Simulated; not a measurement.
Method: DFT PBE, scalar-relativistic, plane waves, PAW. All cells share a 420 eV cutoff and Γ-centred k meshes spaced about 0.3 Å⁻¹ or finer (0.25 for metals, 2π included). Collinear spin where magnetic atoms keep a moment.

Temperature and zero-point effects are left out.

Two forms of ZrMn2N2 were relaxed alike.

A. (no moments)

```
Zr Mn N
1.0
     4.25070    0.00000    0.00000
    -2.12535    3.68121    0.00000
     0.00000    0.00000    3.53605
Zr Mn N
1 2 2
Direct
  0.00000 0.00000 0.50000
  0.33333 0.66667 0.00000
  0.66667 0.33333 0.00000
  0.33333 0.66667 0.50000
  0.66667 0.33333 0.50000
```

B. (ferromagnetic moments up to 1.0 μB)

```
Zr Mn N
1.0
     3.01977    0.00000    0.00000
    -1.50988    2.61520    0.00000
     0.00000    0.00000    6.65365
Zr Mn N
1 2 2
Direct
  0.00000 0.00000 0.00000
  0.33333 0.66667 0.65189
  0.66667 0.33333 0.34812
  0.33333 0.66667 0.21835
  0.66667 0.33333 0.78165
```

Problem. Which is lower in energy, and by how much?

Solution. B is lower, by 120 meV/atom. A has space group P6/mmm (No. 191), 11.1 Å³/atom and no gap on its mesh; B has space group P-3m1 (No. 164), 10.5 Å³/atom and no gap. Counting N atoms around Mn and Zr (those within 1.25 times the shortest such distance or 1.15 times the sum of covalent radii, 1.27 where that leaves under three), A has Zr 6, Mn 2 and B has Zr 6, Mn 3. Their magnetic states differ too, which can make part of the margin. The denser one is the lower, and pressure would at first widen the difference. In A, Zr has 6 N at 2.45 Å and 12 Mn at 3.02 Å; around Mn lie 2 N at 1.77 Å, 3 Mn at 2.45 Å, 6 N at 3.02 Å and 6 Zr at 3.02 Å; N has 2 Mn at 1.77 Å, 3 N at 2.45 Å and 3 Zr at 2.45 Å. In B, Zr has 6 N at 2.27 Å, 6 Mn at 2.90 Å and 6 Zr at 3.02 Å; Mn has 3 N at 1.95 Å, 3 Mn at 2.67 Å, 1 N at 2.88 Å and 3 Zr at 2.90 Å; N is surrounded by 3 Mn at 1.95 Å and 3 Zr at 2.27 Å. Both come from trial cells of a structure search.

Trial moments fell under 0.15 μB along the way in P6/mmm; another start might hold them. Cells relaxed within their symmetry can be saddle points.

Wall-clock times, where recorded: PBE cell relaxation (3 runs, 5 atoms), 71 s to 8 min each on one thread; PBE phonon run, 7.2 min on 3 threads. They ran on Arm Neoverse N1. Launch command of the longest: `dft run input.yaml --threads 1 --pin off --max-ram 2560MiB --backend cpu --events-out ev --progress --plain --runs-dir out`. This isn't a like-for-like benchmark. The hosts were shared with other jobs. The program was a development build.
